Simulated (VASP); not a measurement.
Set up this calculation in VASP 6.6.1, as the native input.

```
Task                   : single point
Functional             : PBE
Potentials or basis    : VASP PAW PBE potentials, release 64 (Zn, Se, Cd)
Cutoff                 : 520 eV
k mesh                 : 6 × 6 × 4
Occupations            : fermi-dirac, width 0.02 eV
Spin                   : no spin polarisation
Dipole correction      : no
Further INCAR settings : ALGO = Normal; EDIFF = 1e-07; NBANDS = 26
```

The structure of ZnCdSe2 lies in POSCAR:

```
ZnCdSe2
1.0
    4.2031794449      0.0000000000      0.0000000000
    0.0000000000      4.2031794449      0.0000000000
    0.0000000000      0.0000000000      6.0019197460
Zn Se Cd
1 2 1
Direct
    0.0000000000      0.0000000000      0.0000000000
    0.0000000000      0.5000000000      0.2270381772
    0.5000000000      0.0000000000      0.7729618228
    0.5000000000      0.5000000000      0.5000000000
```

The cell was built by a generator and needn't be a form met in nature.

These files were run (other wordings do the same):

INCAR

```
  PREC = Accurate
  ENCUT = 520
  EDIFF = 1E-7
  ISMEAR = -1
  SIGMA = 0.02
  LREAL = False
  LASPH = True
  NELM = 100
  ALGO = Normal
  ISIF = 2
  LWAVE = False
  LCHARG = True
  GGA = PE
  LELF = True
  LVHAR = True
  NBANDS = 26
```

KPOINTS

```
Automatic mesh
0
Gamma
  6 6 4
```

Potentials or basis: VASP PAW PBE potentials, release 64 (Zn, Se, Cd).

The run is started by

```bash
$ cat potpaw_PBE.64/Zn/POTCAR potpaw_PBE.64/Se/POTCAR potpaw_PBE.64/Cd/POTCAR > POTCAR
$ mpirun -np 1 vasp_std > vasp.out
```

It gave:

* Pressure: 0.2 GPa
* Largest force: 0.019 eV/Å
* Band gap on the k mesh: 0.70 eV, direct

Wall time 52 s on 1 thread of Intel(R) Xeon(R) Platinum 8488C (Sapphire Rapids), on a shared host, peak memory 0.26 GiB.
